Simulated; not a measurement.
Theory: DFT PBE, scalar-relativistic, plane waves, PAW. All cells share a 420 eV cutoff and Γ-centred k meshes spaced about 0.3 Å⁻¹ or finer (0.25 for metals, 2π included). No spin polarisation in the final relaxations.

These are static total energies at zero pressure. All come from trial cells, and lower structures may exist.

Problem. Which of these relaxed structures of ScAsSe4 is the lowest in energy?
A. Space group Cmcm (No. 63), orthorhombic, a = 7.193 Å, b = 11.128 Å, c = 8.016 Å. Sc is surrounded by 6 Se at 2.67–2.72 Å; As has 4 Se at 2.36–2.48 Å; around Se on its first site lie 1 As at 2.36 Å and 1 Sc at 2.67 Å; around Se on its second site lie 1 As at 2.48 Å and 2 Sc at 2.72 Å.
B. Space group I4_1/a (No. 88), tetragonal, a = 6.276 Å, c = 14.441 Å. Sc has 8 Se at 2.75–2.90 Å; As has 4 Se at 2.52 Å; around Se lie 1 As at 2.52 Å and 2 Sc at 2.75–2.90 Å.
C. Space group P2/m (No. 10), monoclinic, a = 6.213 Å, b = 3.623 Å, c = 6.759 Å, β = 97.1°. Around Sc lie 6 Se at 2.67–2.74 Å; around As lie 6 Se at 2.61–2.65 Å; around Se on its first site lie 2 As at 2.61 Å and 1 Sc at 2.74 Å; Se on its second site has 1 As at 2.65 Å and 2 Sc at 2.67 Å.
D. Space group P2/m (No. 10), monoclinic, a = 5.498 Å, b = 3.951 Å, c = 6.983 Å, β = 97.6°. Sc is surrounded by 4 Se at 2.63 Å and 2 Se at 2.99 Å; As has 2 Se at 2.61 Å and 4 Se at 2.82 Å; around Se on its first site lie 1 As at 2.61 Å and 2 Sc at 2.63 Å; Se on its second site is surrounded by 1 Se at 2.40 Å, 2 As at 2.82 Å and 1 Sc at 2.99 Å.

Solution. D. It has space group P2/m (No. 10); the next, C, with space group P2/m (No. 10), lies 11 meV/atom higher. Counting Se atoms around As and Sc (those within 1.25 times the shortest such distance or 1.15 times the sum of covalent radii, 1.27 where that leaves under three; a plus sign parts nearer from farther groups), the lowest has Sc 4+2, As 6 and the next has Sc 6, As 6. The lowest holds Se–Se pairs (shortest 2.40 Å); in the next the shortest Se–Se distance is 3.60 Å.

For metals, differences of a few meV/atom aren't resolved. No dispersion correction is applied, so the spacing and binding between layers, chains or molecules are poorly described (P2/m at 25.2 Å³/atom), and this can change margins and order among such cells. Cells relaxed within their symmetry can be saddle points. Some types were kept out of the candidates beforehand, so the set may lack a known form.

Cost: 8 of the runs behind this (PBE cell relaxation; inputs of 6 to 12 atoms) took 31 s to 6.9 min of wall time each (median 2.9 min), on one thread of Intel Xeon 6975P-C (Granite Rapids). Launch command: `dft run input.yaml --threads 1 --pin off --max-ram 2560MiB --backend cpu --events-out ev --progress --plain --runs-dir out`. The hosts were shared, and the program was a development build.
